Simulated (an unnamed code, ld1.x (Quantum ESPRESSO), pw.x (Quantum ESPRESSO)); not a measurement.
**Sm (Z = 62): does the PAW potential hold in the solid?**

* Element: samarium (Sm)
* Generator: ld1.x (Quantum ESPRESSO) 7.5
* Type: PAW
* Functional: PBE
* Relativity: scalar-relativistic
* Frozen core: [Kr] 4d10
* Valence charge: 16
* Reference configuration: 4f6 5s2 5p6 5d0 6s2 6p0
* Partial waves: 5s (bound): rcut 2.20, rcutus 2.90 bohr; 6s (bound): rcut 2.20, rcutus 2.90 bohr; 5p (bound): rcut 2.20, rcutus 2.75 bohr; 6p (bound, empty): rcut 2.20, rcutus 2.75 bohr; 5d (bound, empty): rcut 3.00, rcutus 4.10 bohr; 5d channel at 1.7 Ry: rcut 3.00, rcutus 4.10 bohr; 4f (bound): rcut 1.40, rcutus 1.94 bohr; 4f channel at 1.45 Ry: rcut 1.40, rcutus 1.94 bohr
* Local potential: all-electron potential smoothed inside 3.40 bohr (lloc = -1)
* Core correction: Bessel-smoothed model core inside 1.05 bohr
* Augmentation charge: PSQ, radius 1.15 bohr

Atomic tests: cutoffs needed: 35 Ry and 55 Ry (the cutoffs (Ry, on a coarse ladder) from which the occupation-weighted sum of valence levels, in a spherical-Bessel basis at the reference potential, stays within 10 and 1 mRy of its value at 400 Ry); ghost test: no extra level below or beside the all-electron valence levels (s, p, d, f tested) (spherical-Bessel basis up to 400 Ry, 20 bohr box); configuration tests: test run stopped at test 2 of 7 (negative rho).

Crystal test: sc Sm in pw.x 7.5, no spin, 12³ k-points, Fermi–Dirac smearing 0.01 Ry, cutoffs 70/680 Ry. The lattice is a test structure that the element need not adopt, and mesh and smearing are coarse. Spin polarisation and strong correlation are left out, which matters for this element.

pw.x input:

```
&control
  calculation='scf', prefix='x', pseudo_dir='./', outdir='./tmp', tstress=.true., disk_io='none'
/
&system
  ibrav=0, nat=1, ntyp=1, ecutwfc=70, ecutrho=680, nbnd=16,
  occupations='smearing', smearing='fd', degauss=0.01
/
&electrons
  conv_thr=1e-09, mixing_beta=0.4, electron_maxstep=70
/
ATOMIC_SPECIES
Sm 1.0 Sm.UPF
CELL_PARAMETERS angstrom
  2.62229351 0.00000000 0.00000000
  0.00000000 2.62229351 0.00000000
  0.00000000 0.00000000 2.62229351
ATOMIC_POSITIONS crystal
Sm 0.0000 0.0000 0.0000
K_POINTS automatic
12 12 12 0 0 0
```

```bash
pw.x < Sm.scf.in > Sm.scf.out
```

Problem. How does the run end?

Solution. Failed: no self-consistency to 1e-9 Ry within 70 iterations. The largest radius (4.10 bohr) exceeds half the bond length (2.48 bohr), so the spheres overlap, which is one possible source of error among others. Atomic configuration tests: test run stopped at test 2 of 7 (negative rho). The log shows:

```
     number of electrons       =        16.00
     number of Kohn-Sham states=           16
     kinetic-energy cutoff     =      70.0000  Ry
     charge density cutoff     =     680.0000  Ry
     scf convergence threshold =      1.0E-09
     Exchange-correlation= SLA  PW   PBX  PBC
     number of k points=    84  Fermi-Dirac smearing, width (Ry)=  0.0100
     iteration #  1     ecut=    70.00 Ry     beta= 0.40
     negative rho (up, down):  1.628E-01 0.000E+00
     total energy              =    -601.84069998 Ry
     estimated scf accuracy    <       6.59356634 Ry
     iteration #  2     ecut=    70.00 Ry     beta= 0.40
     negative rho (up, down):  4.590E-01 0.000E+00
     total energy              =    -604.94813365 Ry
     estimated scf accuracy    <      23.37203962 Ry
     iteration #  3     ecut=    70.00 Ry     beta= 0.40
     negative rho (up, down):  7.029E-01 0.000E+00
     total energy              =    -602.49251499 Ry
     estimated scf accuracy    <      12.51965703 Ry
     iteration #  4     ecut=    70.00 Ry     beta= 0.40
     negative rho (up, down):  3.575E-01 0.000E+00
     total energy              =    -603.79624139 Ry
     estimated scf accuracy    <      68.47168132 Ry
     [... 62 iterations left out ...]
     iteration # 67     ecut=    70.00 Ry     beta= 0.40
     total energy              =    -604.00780844 Ry
     estimated scf accuracy    <       0.96268077 Ry
     iteration # 68     ecut=    70.00 Ry     beta= 0.40
     total energy              =    -604.01216566 Ry
     estimated scf accuracy    <      11.13470300 Ry
     iteration # 69     ecut=    70.00 Ry     beta= 0.40
     total energy              =    -604.01579439 Ry
     estimated scf accuracy    <       8.12386304 Ry
     iteration # 70     ecut=    70.00 Ry     beta= 0.40
     total energy              =    -604.03673576 Ry
     estimated scf accuracy    <       4.74423226 Ry
     convergence NOT achieved after  70 iterations: stopping
     Message from routine punch:
     Nothing written, as per user request (disk_io='none')
```
